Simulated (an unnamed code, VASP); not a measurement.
## Two plane-wave programs on Ti2Ni

```
Ni Ti
1.0
     0.00000    2.85931    2.85931
     2.85931    0.00000    2.85931
     2.85931    2.85931    0.00000
Ni Ti
1 2
Direct
  0.00000 0.00000 0.00000
  0.25000 0.25000 0.25000
  0.75000 0.75000 0.75000
```

The cell was built by a generator and needn't be a form met in nature.

Alike in both runs: task single point; functional PBE; k mesh 5 × 5 × 5; occupations fermi-dirac, width 0.0302 eV; no spin polarisation.

|  | VASP | unnamed code |
| --- | --- | --- |
| version | VASP 6.6.1 | unnamed code |
| potentials or method | VASP PAW PBE potentials, release 64 (Ni, Ti_sv) | PAW plane waves |
| plane-wave cutoff (eV) | 520 | 420 |
| valence electrons in the cell | 34 | 42 |

The unnamed code gave:

```
gap on the k mesh at the Fermi level (eV) : none
pressure (GPa)                            : 9.4
```

Which values does VASP return?

gap on the k mesh at the Fermi level (eV): none; pressure (GPa): 9.0.

A gap of «none» marks a metal or a gap that the smearing closes. The two sets of potentials don't hold the same shells in valence.

Caveats: the k mesh is coarse (spacing up to 0.38 Å⁻¹), so the values aren't converged. Spin polarisation is off, so any magnetic state and its effect on volume and gap are missing.

How long it took:

|  | VASP | unnamed code |
| --- | --- | --- |
| wall time | not given | 1.9 s |
| run on | 1 core | 1 thread |
| processor | AMD EPYC 9R45 (Zen 5) | Intel Xeon Platinum 8259CL (Skylake/Cascade Lake) |
| launch command | `mpirun -np 1 vasp_std > vasp.out` | `dft run input.yaml --threads 1 --pin off --max-ram 2560MiB --backend cpu --events-out ev --progress --plain --runs-dir out` |

Each time is that of a single run on a host shared with other jobs, which can slow it. A run may also have computed things that aren't shown. The unnamed code was a development build.
